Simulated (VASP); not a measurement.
# Hf: equation of state

Hf, Fm-3m (no. 225), 1 atom in the cell. LDA; PAW potentials Hf_pv (LDA set).

What the run is for: equation of state; Volumes (times the given one): 0.91, 0.94, 0.97, 1, 1.03, 1.06, 1.09.

## Input

INCAR:
```
GGA = CA ; ISMEAR = 0
SIGMA = 0.04 ; LWAVE = False
LCHARG = False ; ISIF = 2
NSW = 0 ; PREC = Accurate
LASPH = True ; LREAL = False
ALGO = Normal ; EDIFF = 1E-7
NELM = 120 ; GGA_COMPAT = False
ENCUT = 580
```

KPOINTS:
```
Automatic mesh
0
Gamma
  20 20 20
  0 0 0
```

POSCAR.step1:
```
Hf
1.0
    0.0000000000      2.1512956805      2.1512956805
    2.1512956805      0.0000000000      2.1512956805
    2.1512956805      2.1512956805      0.0000000000
Hf
1
Direct
    0.0000000000      0.0000000000      0.0000000000
```

POSCAR.step2:
```
Hf
1.0
    0.0000000000      2.1746811613      2.1746811613
    2.1746811613      0.0000000000      2.1746811613
    2.1746811613      2.1746811613      0.0000000000
Hf
1
Direct
    0.0000000000      0.0000000000      0.0000000000
```

POSCAR.step3:
```
Hf
1.0
    0.0000000000      2.1975742243      2.1975742243
    2.1975742243      0.0000000000      2.1975742243
    2.1975742243      2.1975742243      0.0000000000
Hf
1
Direct
    0.0000000000      0.0000000000      0.0000000000
```

POSCAR.step4:
```
Hf
1.0
    0.0000000000      2.2200000000      2.2200000000
    2.2200000000      0.0000000000      2.2200000000
    2.2200000000      2.2200000000      0.0000000000
Hf
1
Direct
    0.0000000000      0.0000000000      0.0000000000
```

POSCAR.step5:
```
Hf
1.0
    0.0000000000      2.2419816276      2.2419816276
    2.2419816276      0.0000000000      2.2419816276
    2.2419816276      2.2419816276      0.0000000000
Hf
1
Direct
    0.0000000000      0.0000000000      0.0000000000
```

POSCAR.step6:
```
Hf
1.0
    0.0000000000      2.2635404658      2.2635404658
    2.2635404658      0.0000000000      2.2635404658
    2.2635404658      2.2635404658      0.0000000000
Hf
1
Direct
    0.0000000000      0.0000000000      0.0000000000
```

POSCAR.step7:
```
Hf
1.0
    0.0000000000      2.2846962758      2.2846962758
    2.2846962758      0.0000000000      2.2846962758
    2.2846962758      2.2846962758      0.0000000000
Hf
1
Direct
    0.0000000000      0.0000000000      0.0000000000
```

Commands (each step's output is kept before the next begins):
```
cat potpaw_LDA.64/Hf_pv/POTCAR > POTCAR
cp POSCAR.step1 POSCAR
mpirun -np 1 vasp_std > vasp.out
cp POSCAR.step2 POSCAR
mpirun -np 1 vasp_std > vasp.out
cp POSCAR.step3 POSCAR
mpirun -np 1 vasp_std > vasp.out
cp POSCAR.step4 POSCAR
mpirun -np 1 vasp_std > vasp.out
cp POSCAR.step5 POSCAR
mpirun -np 1 vasp_std > vasp.out
cp POSCAR.step6 POSCAR
mpirun -np 1 vasp_std > vasp.out
cp POSCAR.step7 POSCAR
mpirun -np 1 vasp_std > vasp.out
```

## Result

- Equilibrium volume (A^3/atom): 20.735
- Bulk modulus (GPa): 116.8
- Pressure derivative of the modulus: 3.5
- Volume at zero printed pressure (A^3/atom): 20.732

Energy over volume:

| Volume (A^3/atom) | Energy (eV/atom) | Pressure (GPa) |
|---|---|---|
| 19.9127 | -10.61980 | 5.15 |
| 20.5692 | -10.63212 | 0.93 |
| 21.2256 | -10.62833 | -2.66 |
| 21.8821 | -10.61110 | -5.73 |
| 22.5386 | -10.58213 | -8.42 |
| 23.1950 | -10.54280 | -10.77 |
| 23.8515 | -10.49443 | -12.81 |

VASP 6.6.1 took 286 s on 1 core (Intel Xeon Platinum 8488C (Sapphire Rapids)), a shared host.
